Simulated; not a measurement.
Computed with DFT PBE, scalar-relativistic, plane waves, PAW. Settings: cutoff 420 eV, Γ-centred meshes spaced at most about 0.3 Å⁻¹, and about 0.25 Å⁻¹ or finer for metals (2π included), Gaussian smearing. No spin polarisation.

All energies are static (0 K, no zero-point motion).

Two forms of Ga₂PdS₃ were relaxed alike.

A.

```cif
data_structure
_symmetry_space_group_name_H-M 'P6/mmm'
_symmetry_Int_Tables_number 191
_cell_length_a 5.0137
_cell_length_b 5.0137
_cell_length_c 8.1012
_cell_angle_alpha 90.000
_cell_angle_beta 90.000
_cell_angle_gamma 120.000
_cell_volume 176.36
loop_
_atom_site_label
_atom_site_type_symbol
_atom_site_symmetry_multiplicity
_atom_site_Wyckoff_symbol
_atom_site_fract_x
_atom_site_fract_y
_atom_site_fract_z
_atom_site_occupancy
Ga1 Ga 2 e 0.00000 0.00000 0.79554 1
Pd1 Pd 1 b 0.00000 0.00000 0.50000 1
S1 S 3 f 0.50000 0.00000 0.00000 1
```

B.

```cif
data_structure
_symmetry_space_group_name_H-M 'P6/mmm'
_symmetry_Int_Tables_number 191
_cell_length_a 6.4958
_cell_length_b 6.4958
_cell_length_c 3.2968
_cell_angle_alpha 90.000
_cell_angle_beta 90.000
_cell_angle_gamma 120.000
_cell_volume 120.47
loop_
_atom_site_label
_atom_site_type_symbol
_atom_site_symmetry_multiplicity
_atom_site_Wyckoff_symbol
_atom_site_fract_x
_atom_site_fract_y
_atom_site_fract_z
_atom_site_occupancy
Ga1 Ga 2 c 0.33333 0.66667 0.00000 1
Pd1 Pd 1 a 0.00000 0.00000 0.00000 1
S1 S 3 g 0.50000 0.00000 0.50000 1
```

**Question.** Which form is favoured at zero pressure, and by what margin per atom?

**Answer.** B is lower, by 248 meV/atom. A has space group P6/mmm (No. 191), 29.4 Å³/atom and no gap on its mesh; B has space group P6/mmm (No. 191), 20.1 Å³/atom and no gap. Counting S atoms around Ga and Pd (those within 1.25 times the shortest such distance or 1.15 times the sum of covalent radii, 1.27 where that leaves under three; a plus sign parts nearer from farther groups; the shortest distance is added where it exceeds 1.18 times the sum of covalent radii), A has Ga 6 from 3.0 Å, Pd 12+12 from 4.8 Å and B has Ga 6, Pd 12 from 3.6 Å. The denser one is the lower, and pressure would at first widen the difference. Even the lower one lies +0.24 eV/atom against the reference forms of the elements (uncorrected), so neither is stable at this level. In A, Ga is surrounded by 1 Pd at 2.39 Å and 6 S at 3.00 Å; around Pd lie 2 Ga at 2.39 Å; around S lie 4 S at 2.51 Å and 4 Ga at 3.00 Å. In B, Ga has 6 S at 2.50 Å, 2 Ga at 3.30 Å, 3 Pd at 3.75 Å and 3 Ga at 3.75 Å; around Pd lie 2 Pd at 3.30 Å, 12 S at 3.64 Å and 6 Ga at 3.75 Å; S has 4 Ga at 2.50 Å, 6 S at 3.25–3.30 Å and 4 Pd at 3.64 Å. Both come from invented guesses. The lowest form computed isn't among them: it has space group P-4m2 (No. 115), 18.6 Å³/atom and lies 0.45 eV/atom below the best shown.

Cells relaxed within their symmetry can be saddle points. Some types were kept out of the candidates beforehand, so the set may lack a known form.
